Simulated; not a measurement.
An ordered 4-atom cell of BaSrO₂ on the rocksalt lattice (R-3m), relaxed with r2SCAN in a plane-wave code: it is trigonal, R-3m (No. 166); conventional cell a = 3.776 Å, c = 18.620 Å, 19.16 Å³ an atom. Around Sr lie 6 O at 2.62 Å; around Ba lie 6 O at 2.73 Å; around O lie 3 Sr at 2.62 Å and 3 Ba at 2.73 Å. The primitive cell holds 4 atoms in 76.63 Å³. (Calculated; spin-unpolarised; the phase may be known or hypothetical.)

Computed values: HSE06 (6×6×6) gives a least gap of 4.00 eV, direct. r2SCAN's ε∞ is 3.74.

**Question.** What is the density?

**Answer.** The cell holds 1 Sr, 1 Ba, 2 O: M = 1×87.620 + 1×137.327 + 2×15.999 = 256.94 u in V = 76.63 Å³. ρ = 1.66054 × M/V = 1.66054 × 256.94/76.63 = 5.568 g/cm³, for the static r2SCAN lattice.

**Question.** At what wavelength does absorption set in by HSE06, excitons left aside?

**Answer.** λ = 1239.84 eV nm/E: 310 nm for the least gap. That lies in the ultraviolet, so by this gap the crystal is transparent to visible light.

**Question.** What refractive index and reflectivity at normal incidence follow, below the gap and above the phonons?

**Answer.** n = √3.74 = 1.934; R = ((n − 1)/(n + 1))² = (0.934/2.934)² = 10.1 % a face.

The runs are scalar-relativistic, without spin-orbit coupling.

Run times: 5 timed runs behind this (inputs of 4 atoms) took 6 s to 4.6 min of wall time each (median 38 s), on 2 threads of Arm Neoverse V1. Among them: r2SCAN relaxation, 38 s; HSE06 single point, 4.6 min. This isn't a like-for-like benchmark. The hosts were shared with other jobs. The program was a development build.
